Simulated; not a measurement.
# H-SiSi-F chair bilayer (AB) in a perpendicular field

Aim: how the H-SiSi-F chair bilayer (AB) screens a field along its normal, and what the field does to its bands. A positive field points along +c.

Program: an electronic-structure code. Level of theory: plane-wave DFT, LDA, built-in PAW. Results are calculated unless marked as measured.

### 1. The starting structure

The cell holds 8 atoms: 2 F, 4 Si and 2 H. Its edges and angles: a = 3.663 Å, b = 3.663 Å, c = 28.180 Å, α = 90.0°, β = 90.0°, γ = 120.0°. Regions: layer 1: H-SiSi-F chair, 4 atoms (1 F, 2 Si and 1 H); layer 2: H-SiSi-F chair, 4 atoms (1 F, 2 Si and 1 H). Vacuum lies along c.

As a file:

```cif
data_structure
_symmetry_space_group_name_H-M 'P 1'
_symmetry_Int_Tables_number 1
_cell_length_a 3.6630
_cell_length_b 3.6630
_cell_length_c 28.1800
_cell_angle_alpha 90.000
_cell_angle_beta 90.000
_cell_angle_gamma 120.000
_cell_volume 327.45
loop_
_atom_site_label
_atom_site_type_symbol
_atom_site_fract_x
_atom_site_fract_y
_atom_site_fract_z
_atom_site_occupancy
F1 F 0.66667 0.33333 0.31938 1
Si2 Si 0.66667 0.33333 0.37899 1
Si3 Si 0.33333 0.66667 0.40525 1
H4 H 0.33333 0.66667 0.45564 1
F5 F 0.00000 0.00000 0.54436 1
Si6 Si 0.00000 0.00000 0.60397 1
Si7 Si 0.66667 0.33333 0.63023 1
H8 H 0.66667 0.33333 0.68062 1
```

### 2. Relaxing the slab

The starting cell is a guess, so the in-plane lattice and the atoms are relaxed first, with the slab cut off from its images along the normal. The program lengthens the vector along the normal by itself, so c and the volume that it reports differ from the typed ones.

input.yaml

```yaml
crystal:
  lattice:
    - [3.663, 0.0, 0.0]
    - [-1.8315, 3.1722510541, 0.0]
    - [0.0, 0.0, 28.18]
  atoms:
    - { symbol: F, position: [0.6666666667, 0.3333333333, 0.3193754436] }
    - { symbol: Si, position: [0.6666666667, 0.3333333333, 0.378992193] }
    - { symbol: Si, position: [0.3333333333, 0.6666666667, 0.4052519517] }
    - { symbol: H, position: [0.3333333333, 0.6666666667, 0.4556422995] }
    - { symbol: F, position: [0.0, 0.0, 0.5443577005] }
    - { symbol: Si, position: [0.0, 0.0, 0.60397445] }
    - { symbol: Si, position: [0.6666666667, 0.3333333333, 0.6302342087] }
    - { symbol: H, position: [0.6666666667, 0.3333333333, 0.6806245564] }
  periodic: [true, true, false]
kpoints:
  mp_grid: { grid: [12, 12, 1] }
hamiltonian:
  xc: lda
scf:
  occupations: { method: fermi_dirac, width: 0.05 }
  convergence: { dr2_threshold: 1.0e-09 }
relax:
  f_tol: 0.004
  max_steps: 90
  cell: {}
output:
  write_potential: true
  write_density: true
  volumetric_format: npy
```

Started as:

```console
$ dft run input.yaml --threads 2 --pin off --max-ram 3072MiB --backend cpu --events-out ev --progress --plain --runs-dir out
```

Numbers of over 12 decimals in the logs are rounded to 6 here.

Log:

```text
Warning: crystal.periodic: the lattice vector that does not repeat stood 0.000° off the slab's normal, 28.180 Å along it as the deck builds it. The run solves the slab on a vector along the normal, 44.160 Å long, with every atom where it was (on the deck's vector they left 18.00 Å outside them, and the widest stretch free of ions among them is 2.50 Å). A fractional position that the run reports is one of the run's ce [...]
Warning: relax.cell: scf.convergence.dr2_threshold = 1e-9 eV is looser than the 1.96448023317e-10 eV advised for a relaxation that steers and ends on the stress (1e-10 eV for each atom of the cell: 8, times the square of relax.cell.stress_2d_tol = 0.05 N/m over 20.2 Å (the atoms' height at the walk's start and 5 Å past either face), 2.478e-2 GPa, over a crystal's default 0.05). What an SCF threshold leaves in a stress goes as its square root, and in the free energy as the threshold itself, and one threshold admits the most on a small cell: [figures from the program's tests cut] Set scf.convergence.dr2_threshold to 1.96448023317e-10 eV or tighter. [rest of the remark cut]
crystal.periodic: the lattice vector that does not repeat stood 0.000° off the slab's normal, 28.180 Å along it as the deck builds it. The run solves the slab on a vector along the normal, 44.160 Å long, with every atom where it was (on the deck's vector they left 18.00 Å outside them, and the widest stretch free of ions among them is 2.50 Å). A fractional position that the run reports is one of the run's cell, which [...]
Engine: dft, aarch64-unknown-linux-gnu
Pseudopotentials: kind: paw
Pseudopotential: F, paw, valence charge 7, recommended cutoff 420 eV (normal), F.paw
Pseudopotential: Si, paw, valence charge 4, recommended cutoff 420 eV (normal), Si.paw
Pseudopotential: H, paw, valence charge 1, recommended cutoff 420 eV (normal), H.paw
Functional definition: SPW92
  exchange = slater_x
  correlation = pw_c
Crystal: 8 atoms, lattice volume = 513.137 Å³
Basis set: ecut = 420 eV, 9951 PW (Γ)
Bands: 24, of which v1, the nominal top of the filled ones, is band 16 counted from 1 (15 counted from 0)
Symmetry: 6 space group operations
Space group: P3m1 (ITA 156), of the structure as read, at distance tolerance 8.0e-5 Å
k-points: 19 of 144 (time reversal used)
Non-local potential: F, projectors of the file, l = 0: 2, l = 1: 2, l = 2: 1
Non-local potential: Si, projectors of the file, l = 0: 2, l = 1: 2, l = 2: 2
Non-local potential: H, projectors of the file, l = 0: 2, l = 1: 1
PAW form: soft (Blöchl's): semilocal exchange-correlation on the pseudo side does not see the compensation charge
PAW frozen core: F, regenerated for the run's functional, and the local potential with it (the file was generated under x = pbe(κ = 0.804, μ = 0.219515), c = pbe(β = 0.066725))
PAW frozen core: Si, regenerated for the run's functional, and the local potential with it (the file was generated under x = pbe(κ = 0.804, μ = 0.219515), c = pbe(β = 0.066725))
PAW one-centre angular grid: F, 110 points (default); XC on 64 Gauss nodes
PAW one-centre angular grid: Si, 110 points (default); XC on 64 Gauss nodes
PAW one-centre angular grid: H, 110 points (default); XC on 64 Gauss nodes
Initial density: superposition of atomic densities (neutral atoms: chi_scale 0, normalization atom), corrected by the library's trained network
Initial wavefunctions: pseudopotential atomic-orbital guess
Functional: x = slater, c = lda
SCF iter   1: F=—  HF=-4053.362323 eV  |F-HF|=—  |Δ(HF+E_count)|=         —  Δρ=5.28e-3  dr2=1.28e-1  ethr=1.77e-3  ⟨swp⟩=13.4  Hψ=4030  notcnv=0  defer=11
preconditioner: auto → LDOS  [insulator: Δε(μ)=0.285 eV  Ē_g=9.157 eV  σ=0.050 eV  W_gap=0.62  n_scr=24 (ndim 8)  ℏωp=8.7 eV  f_vac=0.720  D(μ)=0.22/eV (n_scr^D=2)  ε∞_Penn≈1.9  β→1.0]
SCF iter   2: F=—  HF=-4053.413351 eV  |F-HF|=—  |Δ(HF+E_count)|=   5.10e-2  Δρ=8.89e-3  dr2=3.52e-1  ethr=4.01e-4  ⟨swp⟩=4.8  Hψ=1413  notcnv=0  defer=40  recentre
SCF iter   3: F=—  HF=-4053.332046 eV  |F-HF|=—  |Δ(HF+E_count)|=   8.13e-2  Δρ=1.76e-3  dr2=1.58e-2  ethr=4.01e-4  ⟨swp⟩=3.6  Hψ=1100  notcnv=0  defer=40
SCF iter   4: F=—  HF=-4053.329066 eV  |F-HF|=—  |Δ(HF+E_count)|=   2.98e-3  Δρ=2.27e-4  dr2=4.24e-4  ethr=4.95e-5  ⟨swp⟩=3.2  Hψ=1137  notcnv=0  defer=40
SCF iter   5: F=—  HF=-4053.329044 eV  |F-HF|=—  |Δ(HF+E_count)|=   2.27e-5  Δρ=9.76e-5  dr2=9.49e-5  ethr=1.32e-6  ⟨swp⟩=3.0  Hψ=782  notcnv=0  defer=40
SCF iter   6: F=—  HF=-4053.329039 eV  |F-HF|=—  |Δ(HF+E_count)|=   5.12e-6  Δρ=2.34e-5  dr2=2.54e-6  ethr=2.97e-7  ⟨swp⟩=3.2  Hψ=736  notcnv=0  defer=40
SCF iter   7: F=—  HF=-4053.329038 eV  |F-HF|=—  |Δ(HF+E_count)|=   2.43e-7  Δρ=8.45e-6  dr2=6.02e-7  ethr=7.95e-9  ⟨swp⟩=3.2  Hψ=914  notcnv=0  defer=40
SCF iter   8: F=—  HF=-4053.329040 eV  |F-HF|=—  |Δ(HF+E_count)|=   1.48e-6  Δρ=2.16e-6  dr2=1.45e-8  ethr=1.88e-9  ⟨swp⟩=2.8  Hψ=700  notcnv=0  defer=40
SCF iter   9: F=—  HF=-4053.329040 eV  |F-HF|=—  |Δ(HF+E_count)|=   1.24e-7  Δρ=7.27e-7  dr2=3.57e-9  ethr=4.52e-11  ⟨swp⟩=3.4  Hψ=938  notcnv=0  defer=40
SCF iter  10: F=-4053.329040 eV  HF=-4053.329040 eV  |F-HF|=3.91e-10  |Δ(HF+E_count)|=   4.05e-9  Δρ=2.06e-7  dr2=1.45e-10  ethr=3.13e-12  ⟨swp⟩=11.3  Hψ=3284  notcnv=0
SCF 1 converged in 10 iterations: F = -4053.329040 eV  dr2 = 1.45e-10
  greatest PAW one-centre occupation: 0.928 electrons in one spin orbital (limit 2), on the F atom at site 0 (counted from 0), in its partial waves of l = 0
relax step   1: F+E_penalty+E_count = -4053.32903999 eV  Δ(F+E_penalty+E_count) = +0.000e0 eV  max|allowed force component| = 2.768e0 eV/Å  Δτ_max = 0.0000 Å  P = +10.137 N/m  Ω = 513.137 Å³  fix = [c, alpha, beta]  reactions: c +0.000 N/m  (10 SCF iters, accepted)
Crystal: 8 atoms, lattice volume = 547.727 Å³
Basis set: ecut = 420 eV, 10755 PW (Γ)
Initial density: handed on by an earlier stage of this run
Initial wavefunctions: those handed on with the density
iter 1 solved again at ethr=1.30e-3 eV; its pass at ethr=3.10e-3 eV (dr2=4.17e-1 eV) is discarded
SCF iter   1: F=—  HF=-4053.930617 eV  |F-HF|=—  |Δ(HF+E_count)|=         —  Δρ=1.21e-2  dr2=4.24e-1  ethr=1.30e-3  ⟨swp⟩=1.6  Hψ=3773  notcnv=0
preconditioner: auto → LDOS  [metal: Δε(μ)=0.125 eV  Ē_g=9.165 eV  σ=0.050 eV  W_gap=0.47  n_scr=22 (ndim 8)  ℏωp=8.4 eV  f_vac=0.731  D(μ)=0.40/eV (n_scr^D=4)  β→1.0]
SCF iter   2: F=—  HF=-4053.965688 eV  |F-HF|=—  |Δ(HF+E_count)|=   3.51e-2  Δρ=5.14e-3  dr2=5.98e-1  ethr=1.30e-3  ⟨swp⟩=5.4  Hψ=1475  notcnv=0  defer=9
[...]
relax step   8: F+E_penalty+E_count = -4053.98691481 eV  Δ(F+E_penalty+E_count) = +1.331e-6 eV  max|allowed force component| = 4.139e-3 eV/Å  Δτ_max = 0.0072 Å  P = +0.004 N/m  Ω = 566.311 Å³  energy of the carried Pulay correction = -2.770e-2 eV  fix = [c, alpha, beta]  reactions: c +0.000 N/m  (8 SCF iters, accepted)
relax step   9: F+E_penalty+E_count = -4053.98691892 eV  Δ(F+E_penalty+E_count) = -4.119e-6 eV  max|allowed force component| = 6.579e-4 eV/Å  Δτ_max = 0.0014 Å  P = -0.000 N/m  Ω = 566.305 Å³  energy of the carried Pulay correction = -2.770e-2 eV  fix = [c, alpha, beta]  reactions: c -0.000 N/m  (7 SCF iters, accepted)
relax step  10: F+E_penalty+E_count = -4054.03888826 eV  Δ(F+E_penalty+E_count) = -5.197e-2 eV  max|allowed force component| = 7.325e-3 eV/Å  Δτ_max = 0.0000 Å  P = +0.743 N/m  Ω = 566.305 Å³  fix = [c, alpha, beta]  reactions: c +0.000 N/m  stress off target by 7.43e-1 N/m on what of the cell is left free  SCF on the basis re-selected at this cell (its energy is not comparable with the rows above)  (8 SCF iters)
relax step  11: F+E_penalty+E_count = -4054.03968435 eV  Δ(F+E_penalty+E_count) = -7.961e-4 eV  max|allowed force component| = 1.410e-2 eV/Å  Δτ_max = 0.0112 Å  P = +0.260 N/m  Ω = 570.314 Å³  energy of the carried Pulay correction = -1.963e-3 eV  fix = [c, alpha, beta]  reactions: c +0.000 N/m  (9 SCF iters, accepted)
relax step  12: F+E_penalty+E_count = -4054.03928680 eV  Δ(F+E_penalty+E_count) = +3.976e-4 eV  max|allowed force component| = 3.547e-3 eV/Å  Δτ_max = 0.0038 Å  P = +0.051 N/m  Ω = 571.733 Å³  energy of the carried Pulay correction = -2.685e-3 eV  fix = [c, alpha, beta]  reactions: c +0.000 N/m  (8 SCF iters, accepted)
relax step  13: F+E_penalty+E_count = -4054.03904843 eV  Δ(F+E_penalty+E_count) = +2.384e-4 eV  max|allowed force component| = 1.733e-3 eV/Å  Δτ_max = 0.0060 Å  P = -0.001 N/m  Ω = 572.259 Å³  energy of the carried Pulay correction = -2.956e-3 eV  fix = [c, alpha, beta]  reactions: c -0.000 N/m  (8 SCF iters, accepted)
iter 1 solved again at ethr=9.07e-7 eV; its pass at ethr=3.10e-3 eV (dr2=2.90e-4 eV) is discarded
SCF iter   1: F=—  HF=-4054.041646 eV  |F-HF|=—  |Δ(HF+E_count)|=         —  Δρ=4.77e-5  dr2=1.52e-6  ethr=9.07e-7  ⟨swp⟩=4.6  Hψ=5725  notcnv=0
preconditioner: auto → LDOS  [insulator: Δε(μ)=0.253 eV  Ē_g=9.277 eV  σ=0.050 eV  W_gap=0.66  n_scr=22 (ndim 8)  ℏωp=8.2 eV  f_vac=0.746  D(μ)=0.25/eV (n_scr^D=2)  ε∞_Penn≈1.8  β→1.0]
SCF iter   2: F=—  HF=-4054.042086 eV  |F-HF|=—  |Δ(HF+E_count)|=   4.40e-4  Δρ=3.19e-5  dr2=3.60e-6  ethr=4.75e-9  ⟨swp⟩=3.8  Hψ=1296  notcnv=0
SCF iter   3: F=—  HF=-4054.042085 eV  |F-HF|=—  |Δ(HF+E_count)|=   4.88e-7  Δρ=1.69e-5  dr2=1.45e-6  ethr=4.75e-9  ⟨swp⟩=2.1  Hψ=778  notcnv=0
SCF iter   4: F=—  HF=-4054.042085 eV  |F-HF|=—  |Δ(HF+E_count)|=   5.77e-7  Δρ=6.26e-6  dr2=1.75e-7  ethr=4.53e-9  ⟨swp⟩=2.6  Hψ=753  notcnv=0
SCF iter   5: F=—  HF=-4054.042085 eV  |F-HF|=—  |Δ(HF+E_count)|=   8.98e-8  Δρ=1.13e-6  dr2=5.31e-9  ethr=5.47e-10  ⟨swp⟩=2.6  Hψ=808  notcnv=0
SCF iter   6: F=-4054.042085 eV  HF=-4054.042085 eV  |F-HF|=5.18e-8  |Δ(HF+E_count)|=   1.07e-7  Δρ=2.20e-7  dr2=4.75e-10  ethr=3.13e-12  ⟨swp⟩=14.6  Hψ=4292  notcnv=0
SCF 14 converged in 6 iterations: F = -4054.042085 eV  dr2 = 4.75e-10
relax step  14: F+E_penalty+E_count = -4054.04208476 eV  Δ(F+E_penalty+E_count) = -3.036e-3 eV  max|allowed force component| = 2.232e-3 eV/Å  Δτ_max = 0.0000 Å  P = +0.016 N/m  Ω = 572.259 Å³  fix = [c, alpha, beta]  reactions: c +0.000 N/m  stress off target by 1.58e-2 N/m on what of the cell is left free  SCF on the basis re-selected at this cell (its energy is not comparable with the rows above)  (6 SCF iters)
basis re-selected at this cell: Δ(F+E_penalty+E_count) = -3.036e-3 eV, ΔP = +0.016 N/m vs the last step (what re-selecting the basis moved, of the pressure what is left beyond the Pulay correction that the steps carried, after the strain that the cell walked since its last selection, with what the two solves' SCF thresholds leave and, on support functions, any second-order correction that the steps lacked; it is no m [...]
WARN: The output density's exchange-correlation potential varies sharply where the density is thin. Do not read a vacuum level from v_tot or v_xc, or from such a field of the output density. On a cell that repeats whose density bears no net charge and no dipole along the vacuum's axis use v_es (v_loc + v_h of the components); under efield.dipole_correction with no amplitude use v_es + v_field, which holds any externa [...]
SCF converged after 6 iterations
Free energy (F): -4054.042085 eV
Harris-Foulkes:  -4054.042085 eV  (|F-HF|=5.18e-8)
Internal energy: -4054.039878 eV  (E = F + TS)
E sigma→0 (E₀):  -4054.040981 eV
Entropy (-TS):   -0.002207 eV (-0.276 meV/atom)
Fermi energy:    -5.088753 eV
--- Per-component energies (eV) ---
  E_band       = -429.030927
  E_kinetic    = 600.755557
  E_local      = -57002.983754  (includes V_loc(G=0)·N_el)
  E_nonlocal   = 262.058533
  E_hartree    = 28134.593315
  E_xc         = -390.785324
  E_vxc        = -410.771505  (∫ρ·V_xc dr)
  E_paw        = -2321.012601  (= ΣΔE_a)
  E_vpaw       = -147.278501  (= ΣTr[D̂ρ^β])
  E_aug_tail   = 0.001776  (compensation charges beyond the density's cutoff)
  E_ewald      = 26662.768793
  E_core_change = 0.563826  (= ΣΔE_core)
  E_smearing   = -0.002207  (= −TS)
  E_closure    = -0.000000  (closes the sum)
  Σ components = -4054.042085   (vs F -4054.042085, Δ=0.00e0)
--- Forces (eV/Å), atoms counted from 1 ---
  atom   1  F     -0.00000000     0.00000000    -0.00231512
  atom   2  Si     0.00000000    -0.00000000     0.00146481
  atom   3  Si     0.00000000     0.00000000     0.00058026
  atom   4  H      0.00000000     0.00000000     0.00004390
  atom   5  F      0.00000000     0.00000000    -0.00120527
  atom   6  Si     0.00000000    -0.00000000     0.00197020
  atom   7  Si     0.00000000     0.00000000    -0.00061583
  atom   8  H      0.00000000     0.00000000    -0.00058518
  max |Σ_I F_I| component: 6.62e-4 eV/Å
--- 2D stress c σ (N/m, compression-positive) ---
        0.015814       0.000000      -0.000000
       -0.000000       0.015814       0.000000
       -0.000000       0.000000       0.000000
  P = ½ c Tr σ = 0.0158 N/m
--- Band table (eV; the first three rows and the last of 19) ---
  k-point 0: bands = [... 12 lower, -6.7132, -6.7132, -5.1371, -5.1250, -5.1250, -3.5740, -2.8877, -2.8793, ... 4 higher]
  k-point 1: bands = [... 12 lower, -7.3305, -6.8556, -5.7413, -5.2669, -4.7760, -3.2220, -3.0167, -2.5924, ... 4 higher]
  k-point 2: bands = [... 12 lower, -8.3495, -7.1760, -6.7567, -5.5861, -4.4719, -3.2426, -2.8671, -2.0421, ... 4 higher]
  k-point 18: bands = [... 12 lower, -9.7177, -9.3707, -8.1025, -7.7546, -3.1641, -2.1239, -1.6506, -1.2506, ... 4 higher]
  the weakly bound empty levels are not read free of the cell's end (no_gap_told)
--- Relaxed structure (12 steps of the walk, 12 accepted, 2 SCFs on fresh bases) ---
  F+E_penalty+E_count = -4054.04208476 eV   max|allowed force component| = 2.232e-3 eV/Å   (the final SCF, on the basis selected at the relaxed cell)
  cell:  # Å, volume = 572.2595 Å³
    - [3.868269, 0, 0]
    - [-1.934134, 3.350019, 0]
    - [0, 0, 44.159999997408]
  atoms:
    - { symbol: F, position: [0.666667, 0.333333, 0.218342] }
    - { symbol: Si, position: [0.666667, 0.333333, 0.254578] }
    - { symbol: Si, position: [0.333333, 0.666667, 0.270439] }
    - { symbol: H, position: [0.333333, 0.666667, 0.304461] }
    - { symbol: F, position: [1.6006211279509565e-17, -4.625929269810016e-18, 0.335502] }
    - { symbol: Si, position: [1.4484238457864245e-17, -4.625929269810026e-18, 0.371840] }
    - { symbol: Si, position: [0.666667, 0.333333, 0.387540] }
    - { symbol: H, position: [0.666667, 0.333333, 0.421610] }
```

Elapsed: 4.7 min, on 2 threads of Arm Neoverse V2, shared host; peak memory 0.68 GiB.

Step by step:

```csv
step,energy less that of the first step (eV),largest force component (eV/Å),volume (Å³)
1,0.0000,2.7678,513.14
2,-0.5036,1.6146,547.73
3,-0.6391,0.0648,564.13
4,-0.6533,0.1261,566.42
5,-0.6538,0.1010,567.55
6,-0.6574,0.0218,566.70
7,-0.6579,0.0078,566.26
8,-0.6579,0.0041,566.31
9,-0.6579,0.0007,566.31
10*,-0.7098,0.0073,566.31
11,-0.7106,0.0141,570.31
12,-0.7102,0.0035,571.73
13,-0.7100,0.0017,572.26
14*,-0.7130,0.0022,572.26
```

Relaxation steps marked * repeat the geometry before them on a plane-wave basis chosen anew for their cell, so energy and pressure can jump there.

The run keeps the 6 symmetry operations that it works with, so distortions that break them were not tested.

| cell as run | before | after | change |
| --- | --- | --- | --- |
| a (Å) | 3.663 | 3.868 | +5.6 % |
| b (Å) | 3.663 | 3.868 | +5.6 % |

The atoms that moved most (Å, along periodic axes as changes of fractional coordinates times the final cell, across vacuum about the mean position):

| atom | dx | dy | dz | length |
| --- | --- | --- | --- | --- |
| Si7 | 0.000 | 0.000 | -0.646 | 0.646 |
| F1 | 0.000 | 0.000 | 0.642 | 0.642 |
| H4 | 0.000 | 0.000 | 0.605 | 0.605 |
| Si6 | 0.000 | 0.000 | -0.600 | 0.600 |
| Si2 | 0.000 | 0.000 | 0.562 | 0.562 |
| H8 | 0.000 | 0.000 | -0.562 | 0.562 |
| F5 | 0.000 | 0.000 | -0.524 | 0.524 |
| Si3 | 0.000 | 0.000 | 0.523 | 0.523 |

Numbers from this step:

```yaml
energy_at_zero_smearing: -4054.0410 eV
```

The lattice constant a goes from 3.663 to 3.868 Å.

(Part 1 of 3 ends here.)

[Logs are printed without paths, hosts, clocks, repeated set-up lines and the standing remarks that a program may print on its own settings, such as how far it seeks lower states.]

[Hosts, paths, dates, database ids (printed as entryN), source tags and the programs' standing remarks are cut or masked in the printed files.]

[Maps of the electrostatic potential energy from the program leave out the sawtooth potential of an applied field or a dipole correction, so their vacuum need not be flat; planar profiles and work functions include it.]
